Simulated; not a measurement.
**Structure relaxation of GeBr₃**

The calculation used DFT PBE, scalar-relativistic, plane waves, PAW. Cutoff 420 eV, Γ-centred k mesh, Gaussian smearing, no spin polarisation in the final step.

GeBr₃ was placed on the A15 structure type (Pm-3n, No. 223), with Ge in place of Si, Br in place of Cr, at a guessed volume.

```xyz
8
Lattice="6.0474 0.0000 0.0000 0.0000 6.0474 0.0000 0.0000 0.0000 6.0474" Properties=species:S:1:pos:R:3 pbc="T T T"
Ge    0.0000    0.0000    0.0000
Ge    3.0237    3.0237    3.0237
Br    0.0000    3.0237    1.5118
Br    0.0000    3.0237    4.5355
Br    1.5118    0.0000    3.0237
Br    4.5355    0.0000    3.0237
Br    3.0237    4.5355    0.0000
Br    3.0237    1.5118    0.0000
```

Cell and atoms relax at zero pressure; the relaxation can't lower the symmetry of the start.

Energies over the elements count from the elements' standard structures at the same level, with no empirical corrections.

(1) What does it relax into?

(2) What are its volume, energy, density and gap?

Answers

(1) It keeps Pm-3n (No. 223). The result has the A15 structure. Conventional cell: a = 5.870 Å. Ge is coordinated by 12 Br at 3.28 Å; around Br lie 2 Br at 2.93 Å, 4 Ge at 3.28 Å and 8 Br at 3.59 Å.

Space group Pm-3n (No. 223). a = 5.870 Å, b = 5.870 Å, c = 5.870 Å, α = 90.00°, β = 90.00°, γ = 90.00°
| atom | site | symmetry | x | y | z |
| --- | --- | --- | --- | --- | --- |
| Ge | 2a | m-3. | 0.0000 | 0.0000 | 0.0000 |
| Br | 6c | -4m.2 | 0.0000 | 0.5000 | 0.2500 |

(2) The volume per atom is 25.28 Å³ and the density is 5.13 g/cm³. The energy over the elements is 0.02 eV/atom and the gap on the 6×6×6 mesh is 0 eV (a metal).

The final run used a 6×6×6 mesh on its 8-atom cell and 0.10 eV smearing. The k mesh leaves about 4 meV/atom of noise in metals. Symmetry constrained the relaxation, so the result can be a saddle point.

Cost: 3 runs of about 1.4 core-minutes in all, on Arm Neoverse V2 (shared hosts).